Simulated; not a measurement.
## Sn2GeO3: rattling a relaxed structure

The cell was found from a structure generator's guess, not taken from experiment.

The calculation used an electronic-structure code, DFT PBE, scalar-relativistic, plane waves, PAW. Plane waves to 420 eV, a k mesh through Γ of 8×4×6 on the computed 12-atom cell and Gaussian smearing (0.02 eV); no spin polarisation.

The cell below (12 atoms, space group Pmmn (No. 59)) is relaxed within its symmetry.

```
CELL_PARAMETERS angstrom
4.01779 0.00000 0.00000
0.00000 10.65865 0.00000
0.00000 0.00000 4.98618
ATOMIC_POSITIONS crystal
Sn 0.00000 0.83397 0.23714
Sn 0.00000 0.16603 0.23714
Sn 0.50000 0.33397 0.76286
Sn 0.50000 0.66603 0.76286
Ge 0.00000 0.50000 0.19931
Ge 0.50000 0.00000 0.80069
O 0.50000 0.50000 0.02794
O 0.50000 0.83949 0.01921
O 0.50000 0.16051 0.01921
O 0.00000 0.33949 0.98079
O 0.00000 0.66051 0.98079
O 0.00000 0.00000 0.97206
```

For the test it was strained at random (σ = 1.5 % a component), the atoms were moved at random (σ = 0.05 Å), and all was relaxed again on a coarse 4×4×2 mesh (in the run’s order of axes) with 0.10 eV smearing, with no symmetry imposed.

Weakly bound directions are ill-defined at this level, which has no dispersion term.

Q: What happens?

A: It doesn't return. The energy falls by 7 meV/atom on that mesh, the volume changes by 2.8 %, and the end has space group P2_1/m (No. 11) at a loose tolerance. Relaxed again on a 6×4×6 mesh with 0.02 eV smearing, the new structure lies 7 meV/atom below the first (mesh in the axes of the run's cell; the cell below is made exact in the group named). Space group P2_1/m (No. 11), monoclinic, a = 4.248 Å, b = 10.252 Å, c = 5.063 Å, β = 90.9°. Sn is surrounded by 4 O at 2.19–2.42 Å; around Ge lie 3 O at 1.94–2.01 Å; O on a site of symmetry m has 1 Ge at 1.94 Å and 2 Sn at 2.19 Å; around O on a site of symmetry 1 lie 1 Ge at 2.01 Å and 3 Sn at 2.21–2.42 Å.

```cif
data_structure
_symmetry_space_group_name_H-M 'P 1'
_symmetry_Int_Tables_number 1
_cell_length_a 4.2481
_cell_length_b 10.2520
_cell_length_c 5.0627
_cell_angle_alpha 90.000
_cell_angle_beta 90.925
_cell_angle_gamma 90.000
_cell_volume 220.46
loop_
_atom_site_label
_atom_site_type_symbol
_atom_site_fract_x
_atom_site_fract_y
_atom_site_fract_z
_atom_site_occupancy
Sn1 Sn 0.75980 0.92014 0.76482 1
Sn2 Sn 0.75980 0.57986 0.76482 1
Sn3 Sn 0.24020 0.42014 0.23518 1
Sn4 Sn 0.24020 0.07986 0.23518 1
Ge1 Ge 0.67999 0.25000 0.81264 1
Ge2 Ge 0.32001 0.75000 0.18736 1
O1 O 0.27080 0.25000 0.97579 1
O2 O 0.24737 0.91023 0.96481 1
O3 O 0.24737 0.58977 0.96481 1
O4 O 0.75263 0.41023 0.03519 1
O5 O 0.75263 0.08977 0.03519 1
O6 O 0.72920 0.75000 0.02421 1
```

Wall times with 12 atoms in the input, where recorded: PBE single point, 15 s; PBE cell relaxation (3 runs), 5.2 to 12 min each. They ran on one thread of Arm Neoverse V2. Launch command: `dft run input.yaml --threads 1 --pin off --max-ram 2560MiB --backend cpu --events-out ev --progress --plain --runs-dir out`. This isn't a like-for-like benchmark. The hosts were shared, and the program was a development build.
